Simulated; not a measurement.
# A Ti vacancy in cubic perovskite BaTiO3, 39 atoms, charge −4

A calculation with the program (PAW, plane waves); the settings stand in the input.

Input file:

```yaml
crystal:
  lattice:
    - [7.940420, 0.000000, 0.000000]
    - [0.000000, 7.940420, 0.000000]
    - [0.000000, 0.000000, 7.940420]
  atoms:
    - { symbol: Ba, position: [0.015701, 0.015072, 0.015260] }
    - { symbol: Ba, position: [0.014851, 0.014261, 0.491061] }
    - { symbol: Ba, position: [0.014896, 0.490789, 0.014420] }
    - { symbol: Ba, position: [0.015873, 0.489662, 0.489810] }
    - { symbol: Ba, position: [0.491418, 0.014302, 0.014464] }
    - { symbol: Ba, position: [0.490287, 0.015233, 0.489859] }
    - { symbol: Ba, position: [0.490286, 0.489699, 0.015483] }
    - { symbol: Ba, position: [0.490653, 0.490048, 0.490134] }
    - { symbol: Ti, position: [0.259342, 0.258684, 0.749733] }
    - { symbol: Ti, position: [0.259275, 0.749577, 0.258813] }
    - { symbol: Ti, position: [0.262034, 0.755809, 0.755932] }
    - { symbol: Ti, position: [0.750149, 0.258590, 0.258827] }
    - { symbol: Ti, position: [0.756406, 0.261358, 0.755950] }
    - { symbol: Ti, position: [0.756383, 0.755756, 0.261382] }
    - { symbol: Ti, position: [0.760333, 0.759640, 0.759740] }
    - { symbol: O, position: [0.245998, 0.245485, 0.979361] }
    - { symbol: O, position: [0.246134, 0.245509, 0.518020] }
    - { symbol: O, position: [0.249576, 0.748190, 0.992797] }
    - { symbol: O, position: [0.249327, 0.748105, 0.501613] }
    - { symbol: O, position: [0.748768, 0.248949, 0.992825] }
    - { symbol: O, position: [0.748666, 0.248762, 0.501609] }
    - { symbol: O, position: [0.746775, 0.746263, 0.994544] }
    - { symbol: O, position: [0.746678, 0.746088, 0.496063] }
    - { symbol: O, position: [0.979809, 0.245609, 0.245725] }
    - { symbol: O, position: [0.993159, 0.248940, 0.748369] }
    - { symbol: O, position: [0.993250, 0.748276, 0.249087] }
    - { symbol: O, position: [0.994876, 0.746268, 0.746493] }
    - { symbol: O, position: [0.518364, 0.245700, 0.245834] }
    - { symbol: O, position: [0.502008, 0.248776, 0.748256] }
    - { symbol: O, position: [0.502040, 0.748105, 0.249000] }
    - { symbol: O, position: [0.496428, 0.746037, 0.746181] }
    - { symbol: O, position: [0.246172, 0.979234, 0.245665] }
    - { symbol: O, position: [0.249551, 0.992610, 0.748405] }
    - { symbol: O, position: [0.246202, 0.517819, 0.245809] }
    - { symbol: O, position: [0.249373, 0.501403, 0.748253] }
    - { symbol: O, position: [0.748799, 0.992705, 0.249092] }
    - { symbol: O, position: [0.746775, 0.994307, 0.746434] }
    - { symbol: O, position: [0.748729, 0.501450, 0.248988] }
    - { symbol: O, position: [0.746602, 0.495877, 0.746199] }
  symmetry: { detect: false }
kpoints:
  mp_grid: { grid: [1, 1, 1], shift: [0.25, 0.25, 0.25] }
hamiltonian:
  xc: pbesol
total_charge: -4
scf:
  occupations: { method: fermi_dirac, width: 0.01 }
neb:
  images: 5
  f_tol: 0.06
  max_iterations: 90
  relax_end_points: true
  final_atoms:
    - { symbol: Ba, position: [0.015701, 0.015072, 0.015260] }
    - { symbol: Ba, position: [0.014851, 0.014261, 0.491061] }
    - { symbol: Ba, position: [0.014896, 0.490789, 0.014420] }
    - { symbol: Ba, position: [0.015873, 0.489662, 0.489810] }
    - { symbol: Ba, position: [0.491418, 0.014302, 0.014464] }
    - { symbol: Ba, position: [0.490287, 0.015233, 0.489859] }
    - { symbol: Ba, position: [0.490286, 0.489699, 0.015483] }
    - { symbol: Ba, position: [0.490653, 0.490048, 0.490134] }
    - { symbol: Ti, position: [0.259342, 0.258684, 0.749733] }
    - { symbol: Ti, position: [0.250000, 0.250000, 0.250000] }
    - { symbol: Ti, position: [0.262034, 0.755809, 0.755932] }
    - { symbol: Ti, position: [0.750149, 0.258590, 0.258827] }
    - { symbol: Ti, position: [0.756406, 0.261358, 0.755950] }
    - { symbol: Ti, position: [0.756383, 0.755756, 0.261382] }
    - { symbol: Ti, position: [0.760333, 0.759640, 0.759740] }
    - { symbol: O, position: [0.245998, 0.245485, 0.979361] }
    - { symbol: O, position: [0.246134, 0.245509, 0.518020] }
    - { symbol: O, position: [0.249576, 0.748190, 0.992797] }
    - { symbol: O, position: [0.249327, 0.748105, 0.501613] }
    - { symbol: O, position: [0.748768, 0.248949, 0.992825] }
    - { symbol: O, position: [0.748666, 0.248762, 0.501609] }
    - { symbol: O, position: [0.746775, 0.746263, 0.994544] }
    - { symbol: O, position: [0.746678, 0.746088, 0.496063] }
    - { symbol: O, position: [0.979809, 0.245609, 0.245725] }
    - { symbol: O, position: [0.993159, 0.248940, 0.748369] }
    - { symbol: O, position: [0.993250, 0.748276, 0.249087] }
    - { symbol: O, position: [0.994876, 0.746268, 0.746493] }
    - { symbol: O, position: [0.518364, 0.245700, 0.245834] }
    - { symbol: O, position: [0.502008, 0.248776, 0.748256] }
    - { symbol: O, position: [0.502040, 0.748105, 0.249000] }
    - { symbol: O, position: [0.496428, 0.746037, 0.746181] }
    - { symbol: O, position: [0.246172, 0.979234, 0.245665] }
    - { symbol: O, position: [0.249551, 0.992610, 0.748405] }
    - { symbol: O, position: [0.246202, 0.517819, 0.245809] }
    - { symbol: O, position: [0.249373, 0.501403, 0.748253] }
    - { symbol: O, position: [0.748799, 0.992705, 0.249092] }
    - { symbol: O, position: [0.746775, 0.994307, 0.746434] }
    - { symbol: O, position: [0.748729, 0.501450, 0.248988] }
    - { symbol: O, position: [0.746602, 0.495877, 0.746199] }
```

Command:

```sh
dft run in.yaml --threads 8 --pin off --max-ram 118750MiB --runs-dir r --events-out ev --progress --plain --backend cuda --devices 0, --max-vram 170GiB
```

The output:

```
3", "-7.2818", "-7.1743", "-7.1206", "-6.9361", "-6.7509", "-6.7107", "-6.5025", "-6.4625", "-6.3740", "-6.3338", "-6.2900", "-6.2577", "-6.2470", "-6.2219", "-6.1547", "-6.1388", "-6.1100", "-6.0693", "-5.9399", "-5.5937", "-5.4980", "-5.1437", "-4.9902", "-4.8428", "-0.7068", "-0.6699", "-0.4318", "-0.3967", "-0.2917", "-0.2688", "-0.2224", "-0.1999", "-0.1015", "-0.0665", "-0.0314", "0.0051", "0.0605", "0.0860", "0.1535", "0.1963", "0.2325", "0.2678", "0.2926", "0.3267", "0.3858", "0.4419", "0.4984", "0.5620", "5.6185", "5.7107", "5.7979", "5.8527", "5.9325", "5.9654", "6.0127", "6.0884", "6.1814", "6.1859", "6.2100", "6.3043", "6.5672", "6.6327", "6.6791", "6.7718", "6.8200", "6.8928", "6.9994", "7.0068", "7.0344", "7.1037", "7.1455", "7.1746", "7.2184", "7.2588", "7.3305", "7.3848", "7.4291", "7.4588", "7.6018", "7.6515", "7.7322", "7.7922", "7.8289", "7.8722", "7.9200", "8.0576", "8.0867", "8.1816", "8.2219", "8.3544", "8.4256", "8.4936", "8.5206", "8.5530", "8.5939", "8.7055", "8.7510", "8.8290", "8.8395", "8.8742", "8.9156", "8.9655", "9.0104", "9.1380", "9.2507", "9.3567", "9.4367", "9.4761", "9.4909", "9.5567", "9.6413", "9.6685", "9.7089", "9.8012", "9.9044", "9.9517", "10.1424", "10.2456", "10.3049", "10.3727", "12.4779", "12.6041", "12.7890", "13.2399", "13.3790", "13.4401", "13.4746", "13.5132", "13.6096", "13.6279", "13.7091", "13.7353", "14.0231", "14.0553", "14.1118", "14.3191", "14.4052", "14.4503", "14.5183", "14.5868", "14.8119", "14.9387", "15.0692", "15.2717", "15.4788", "15.5893", "15.6510", "15.7660", "15.8459", "16.1515", "16.2741", "16.6111", "16.6404", "16.7947", "16.8758", "17.0201", "17.0594", "17.2000", "17.3100"]
End of that report.
Error: NEB band did not converge after 90 iterations: max|band force component| = 2.59e0 eV/Å (threshold 6.0e-2); raise `neb.max_iterations` in a new run, which can start from the last band evaluated (`neb.initial_path`, with `crystal.atoms` and `neb.final_atoms` set to its first and last images), add images, or start from endpoints closer to local minima. Where this run's directory can be resumed
a run's events are kept only if it was started with --events-out <file>, and are in that file
```

The run did not converge.

Time and hardware: the PBEsol path search behind this (39 atoms in its input) lasted 73 s of wall time on one NVIDIA GB200 GPU, with 8 threads of Arm Neoverse V2. The host was shared, and the program was a development build.
